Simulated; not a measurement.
Here is an unrelaxed guess for Be2Cd2S.

```
CELL_PARAMETERS angstrom
3.81005 0.00000 0.00000
-1.90502 3.29960 0.00000
0.00000 0.00000 6.53297
ATOMIC_POSITIONS crystal
Be 0.66667 0.33333 0.12817
Be 0.33333 0.66667 0.87183
Cd 0.66667 0.33333 0.78038
Cd 0.33333 0.66667 0.21962
S 0.00000 0.00000 0.50000
```

These are results of DFT PBE, scalar-relativistic, plane waves, PAW, not measurements. Cutoff 420 eV; k points 6×6×4 on the computed 5-atom cell (Γ-centred); Gaussian smearing, width 0.10 eV; no spin polarisation.

The zero of energy is the elements' standard structures at the same level; no fitted shifts are applied.

Task: Estimate its pressure, forces and energy as it stands.

Result: The pressure is 10.5 GPa (the mean over three directions, positive in compression), the largest force is 2.75 eV/Å, and the energy is +0.75 eV/atom against the elements. The shortest distance is 2.27 Å.

Task: Is it a good guess?

Result: A rough one: relaxing gains about 0.49 eV/atom (the start's value is from the coarse mesh, so the gain is rough) in 13 ionic steps and ends at +0.26 eV/atom on the finer mesh. The symmetry stays P-3m1 (No. 164). The volume per atom grows by 7.2 %, from 16.4 to 17.6 Å³. The shortest distance goes from 2.27 Å (Be–Cd) to 2.25 Å (Be–Be). The ratio c/a of the conventional cell changes by a factor of 1.20. Conventional cell: a = 3.673 Å, c = 7.538 Å. Be has 3 Be at 2.25 Å, 1 Cd at 2.45 Å and 3 Cd at 2.72 Å; around Cd lie 1 Be at 2.45 Å, 3 S at 2.71 Å and 3 Be at 2.72 Å; around S lie 6 Cd at 2.71 Å.

The last run used a 12×12×6 mesh (in the run's order of axes) for its 5-atom cell and Gaussian smearing of 0.10 eV. The reference form of S is held partly by dispersion forces, which this level lacks. The relaxation can't lower the symmetry of the start, and the grade says only how near the guess is to its own end. Symmetry constrained the relaxation, so the result can be a saddle point. Another cell of Be2Cd2S relaxed alike, in P4mm, lies 0.33 eV/atom lower, so this cell isn't the stable form at this level.

Wall time of the runs with 5 atoms in the input, where recorded: PBE single point, 2.2 s; PBE cell relaxation (3 runs), 20 to 59 s each. They ran on one thread of Intel Xeon 6975P-C (Granite Rapids). Launch command: `dft run input.yaml --threads 1 --pin off --max-ram 2560MiB --backend cpu --events-out ev --progress --plain --runs-dir out`. The times give a sense of scale, and aren't a controlled comparison. The hosts were shared, and the program was a development build.
